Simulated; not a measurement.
**CsCd2 polymorphs, one row open**

Method: DFT PBE, scalar-relativistic, plane waves, PAW. All cells share a 420 eV cutoff and Γ-centred k meshes spaced about 0.3 Å⁻¹ or finer (0.25 for metals, 2π included). No spin polarisation.

All energies are static (0 K, no zero-point motion). Rows are sorted by volume; energies count from the lowest form computed. Coordination counts all near atoms (those within 1.25 times the shortest distance at each site; a plus sign parts nearer from farther groups).

```
row                           form    source  atoms   coordination  V (Å³/atom)  gap on mesh (eV)  ΔE (meV/atom)
  1  cubic Laves (C15) type, Fd-3m  invented      6  Cs 16, Cd 6+6         37.7                 0             17
  2      MoSi2 (C11b) type, I4/mmm  invented      3  Cs 14, Cd 4+1         39.5                 0              ?
  3                         P4/mmm  invented      3    Cs 12, Cd 4         43.0                 0             65
  4                         I4/mmm  invented      3    Cs 12, Cd 4         43.3                 0             61
  5              AlB2 type, P6/mmm  invented      3    Cs 12, Cd 3         43.8                 0              0
```

The cell of row 2:

```
Cs Cd
1.0
    -2.10589    2.10589    6.67281
     2.10589   -2.10589    6.67281
     2.10589    2.10589   -6.67281
Cs Cd
1 2
Direct
  0.00000 0.00000 0.00000
  0.28685 0.28685 0.00000
  0.71315 0.71315 0.00000
```

Question: Estimate the missing energy, and say where the row ranks.

Answer: 25 meV/atom, which puts it above row 1 and below row 4. Counting all near atoms, row 2 has Cs 14, Cd 4+1 and the lowest form (row 5) has Cs 12, Cd 3.

An observed structure of this formula, if there is one, may be missing.

The k mesh leaves some 4 meV/atom of noise in the energy of each metallic cell. Cells relaxed within their symmetry can be saddle points. Some structure types and database cells were kept out of the candidates from the start, so a known form may be missing.

Wall-clock times, where recorded: PBE cell relaxation (10 runs, 3 to 6 atoms), 33 s to 4 min each on one thread; PBE phonon run, 12 min on 3 threads. They ran on AMD EPYC (Zen 3). Launch command of the longest: `dft run input.yaml --threads 3 --pin off --max-ram 7680MiB --backend cpu --events-out ev --progress --plain --runs-dir out`. This isn't a like-for-like benchmark. The hosts were shared with other jobs. The program was a development build.
